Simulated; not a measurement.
Computed with DFT PBE, scalar-relativistic, plane waves, PAW. The screen uses 420 eV, coarse Γ-centred meshes (up to 0.6 Å⁻¹ on the start cell), Gaussian smearing of 0.2 eV, tolerances of 0.08 eV/Å and 0.8 GPa and 16 steps at most, with the symmetry of each start kept. No spin polarisation. Energies are free energies per atom, good to about 0.1 eV/atom between metallic cells, end volumes are rough, and groups of ends are read at 0.1 Å.

Two trial cells of Sc3PIr4, not yet relaxed:

A.

```yaml
crystal:
  lattice:
    - [-3.09096, 3.09096, 3.46915]
    - [3.09096, -3.09096, 3.46915]
    - [3.09096, 3.09096, -3.46915]
  atoms:
    - { symbol: Sc, position: [0.75000, 0.25000, 0.50000] }
    - { symbol: Sc, position: [0.25000, 0.75000, 0.50000] }
    - { symbol: Sc, position: [0.50000, 0.50000, 0.00000] }
    - { symbol: P, position: [0.00000, 0.00000, 0.00000] }
    - { symbol: Ir, position: [0.21105, 0.21105, 0.42210] }
    - { symbol: Ir, position: [0.78895, 0.78895, 0.57790] }
    - { symbol: Ir, position: [0.21105, 0.78895, 0.00000] }
    - { symbol: Ir, position: [0.78895, 0.21105, 0.00000] }
```

B.

```yaml
crystal:
  lattice:
    - [3.45865, 0.00000, 0.00000]
    - [0.00000, 3.45865, 0.00000]
    - [0.00000, 0.00000, 12.83272]
  atoms:
    - { symbol: Sc, position: [0.00000, 0.00000, 0.24937] }
    - { symbol: Sc, position: [0.00000, 0.00000, 0.50000] }
    - { symbol: Sc, position: [0.00000, 0.00000, 0.75063] }
    - { symbol: P, position: [0.00000, 0.00000, 0.00000] }
    - { symbol: Ir, position: [0.50000, 0.50000, 0.11783] }
    - { symbol: Ir, position: [0.50000, 0.50000, 0.37379] }
    - { symbol: Ir, position: [0.50000, 0.50000, 0.62621] }
    - { symbol: Ir, position: [0.50000, 0.50000, 0.88217] }
```

Question: Compare their energies before and after the relaxation.

Answer: As given, B is lower by 1.27 eV/atom. Relaxed, B is lower by 0.19 eV/atom, so the order holds. A goes from I4/mmm at 16.6 Å³/atom to I4/mmm at 17.4 Å³/atom and gains 1.35 eV/atom. B goes from P4/mmm at 19.2 Å³/atom to P4/mmm at 16.0 Å³/atom and gains 0.27 eV/atom. The closest pair in A goes from P–Ir at 1.85 Å to P–Ir at 2.20 Å. The closest pair in B goes from P–Ir at 2.88 Å to P–Ir at 2.67 Å. At the end: counting Ir or Sc atoms around P (for each partner element, those within 1.25 times its shortest distance or 1.15 times the sum of covalent radii, where it is the nearest in units of that sum or under 1.3; a plus sign parts groups by distance over the sum of covalent radii), A has P 4+2 and B has P 10.

These runs have no spin–orbit coupling, which can matter for Ir.

Time and hardware: of two of the runs behind this (PBE cell relaxation; inputs of 8 atoms), the shorter took 87 s of wall time and the longer 3.3 min, on one thread of Intel Xeon at 2.5 GHz (Skylake/Cascade Lake). Launch command: `dft run input.yaml --threads 1 --pin off --max-ram 2560MiB --backend cpu --events-out ev --progress --plain --runs-dir out`. The hosts were shared, and the program was a development build.
